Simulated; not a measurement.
Below is a relaxed structure of TmCu. The cell was found from a structure generator's guess, not taken from experiment.

Level of theory: DFT PBE, scalar-relativistic, plane waves, PAW, and for the lanthanide a 4f-in-core norm-conserving potential. Cutoff 690 eV, Γ-centred mesh, Gaussian smearing, no spin polarisation.

```
CELL_PARAMETERS angstrom
3.40987 0.00000 0.00000
0.00000 3.40987 0.00000
0.00000 0.00000 3.40987
ATOMIC_POSITIONS crystal
Tm 0.00000 0.00000 0.00000
Cu 0.50000 0.50000 0.50000
```

Formation energies are uncorrected and refer to the elements' standard structures at the same level.

Question: What space group does it have?

Answer: Pm-3m (No. 221), the caesium chloride type. Conventional cell: a = 3.410 Å. Around Tm lie 8 Cu at 2.95 Å and 6 Tm at 3.41 Å; Cu has 8 Tm at 2.95 Å and 6 Cu at 3.41 Å.

Question: What is its formation energy per atom?

Answer: −0.35 eV/atom. A negative formation energy is needed for stability but isn't enough: competing phases decide.

Question: Is it a metal?

Answer: Yes, bands cross the Fermi level on the 16×16×16 mesh.

The last run used a 16×16×16 mesh for its 2-atom cell and Gaussian smearing of 0.10 eV. A structure relaxed within its symmetry needn't be a true minimum.

The lanthanide is trivalent by construction, without f bands, f moments or other valences. The reference runs of the other elements, and any phases without the lanthanide, used 420 eV, which shifts energies against them by under 10 meV/atom. The lanthanide's reference is the lowest of its hcp, dhcp and fcc cells.

Wall time of the runs with 2 atoms in the input, where recorded: PBE single point, 4.2 s; PBE cell relaxation (2 runs), 22 s to 1.9 min each. They ran on one thread of Intel Xeon at 2.5 GHz (Skylake/Cascade Lake). Launch command: `dft run input.yaml --threads 1 --pin off --max-ram 2560MiB --backend cpu --events-out ev --progress --plain --runs-dir out`. This isn't a like-for-like benchmark. The hosts were shared with other jobs. The program was a development build.
